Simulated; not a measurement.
## What a trial cell of CoPS₃ relaxes into

Level of theory: DFT PBE, scalar-relativistic, plane waves, PAW. Cutoff 420 eV, Γ-centred k mesh, Gaussian smearing, collinear spin, first started from parallel moments.

The start puts CoPS₃ on the cubic perovskite structure type (Pm-3m, No. 221), with P in place of Sr, Co in place of Ti, S in place of O, at a guessed volume.

```
Co P S
1.0
     4.52225    0.00000    0.00000
     0.00000    4.52225    0.00000
     0.00000    0.00000    4.52225
Co P S
1 1 3
Cartesian
  2.2611 2.2611 2.2611
  0.0000 0.0000 0.0000
  0.0000 2.2611 2.2611
  2.2611 0.0000 2.2611
  2.2611 2.2611 0.0000
```

Cell and atoms relax at zero pressure; the relaxation can't lower the symmetry of the start. After a coarse first stage the cell is made exact in the group found at 0.06 Å.

Formation energies are uncorrected and refer to the elements' standard structures at the same level.

(1) Which crystal results?

(2) What are its volume, energy, gap and moment?

Results:

(1) It keeps Pm-3m (No. 221). The result still has the cubic perovskite structure. Conventional cell: a = 4.378 Å. Co is coordinated by 6 S at 2.19 Å; around P lie 12 S at 3.10 Å; S is coordinated by 2 Co at 2.19 Å.

```cif
data_structure
_symmetry_space_group_name_H-M 'Pm-3m'
_symmetry_Int_Tables_number 221
_cell_length_a 4.3775
_cell_length_b 4.3775
_cell_length_c 4.3775
_cell_angle_alpha 90.000
_cell_angle_beta 90.000
_cell_angle_gamma 90.000
_cell_volume 83.89
loop_
_atom_site_label
_atom_site_type_symbol
_atom_site_symmetry_multiplicity
_atom_site_Wyckoff_symbol
_atom_site_fract_x
_atom_site_fract_y
_atom_site_fract_z
_atom_site_occupancy
Co1 Co 1 b 0.50000 0.50000 0.50000 1
P1 P 1 a 0.00000 0.00000 0.00000 1
S1 S 3 c 0.00000 0.50000 0.50000 1
```

(2) The volume per atom is 16.78 Å³. The density is 3.68 g/cm³, the energy over the elements is 0.68 eV/atom and the gap on the 8×8×8 mesh is 0 eV (a metal). The net moment per atom is 0.08 μB. The largest site moment is 0.29 μB.

The final run used a 8×8×8 mesh on its 5-atom cell and 0.10 eV smearing. For metals, differences of a few meV/atom aren't resolved. A structure relaxed within its symmetry needn't be a true minimum. The steps took roughly 100 core-seconds in all.

Cost: 3 runs of about 1.6 core-minutes in all, on Arm Neoverse V1 (shared hosts).